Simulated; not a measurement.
The cell below belongs to a search over invented structures; it isn't taken from experiment.

Input and command of a plane-wave DFT calculation:

```yaml
crystal:
  lattice:
    - [2.9432485298, 0.0, 0.0]
    - [0.0, 2.9432485298, 0.0]
    - [0.0, 0.0, 8.2447324576]
  atoms:
    - { symbol: Al, position: [0.0, 0.0, 0.0] }
    - { symbol: Cu, position: [0.5, 0.5, 0.7485996768] }
    - { symbol: Cu, position: [0.0, 0.0, 0.5] }
    - { symbol: Cu, position: [0.5, 0.5, 0.2514003232] }
    - { symbol: "N", position: [0.0, 0.0, 0.247908952] }
    - { symbol: "N", position: [0.5, 0.5, 0.0] }
    - { symbol: "N", position: [0.0, 0.0, 0.752091048] }
    - { symbol: "N", position: [0.5, 0.5, 0.5] }
basis:
  ecutwfc: 500
kpoints:
  mp_grid: { grid: [10, 10, 4] }
hamiltonian:
  xc: r2scan
scf:
  occupations: { method: gaussian, width: 0.1 }
output:
  forces: true
  stress: true
  eigenvalues: true
```

```bash
dft run input.yaml --threads 1 --pin off --max-ram 2560MiB --backend cpu --events-out ev --progress --plain --runs-dir out
```

Processor: AMD EPYC (Zen 3), 1 thread, on a host shared with other jobs.

Task: How long does it run, and how much memory does it take?

Result: About 79 s, peak memory 0.66 GiB. It solves 48 bands at 63 k points (after reduction by symmetry) with about 1823 plane waves, in 13 SCF iterations.
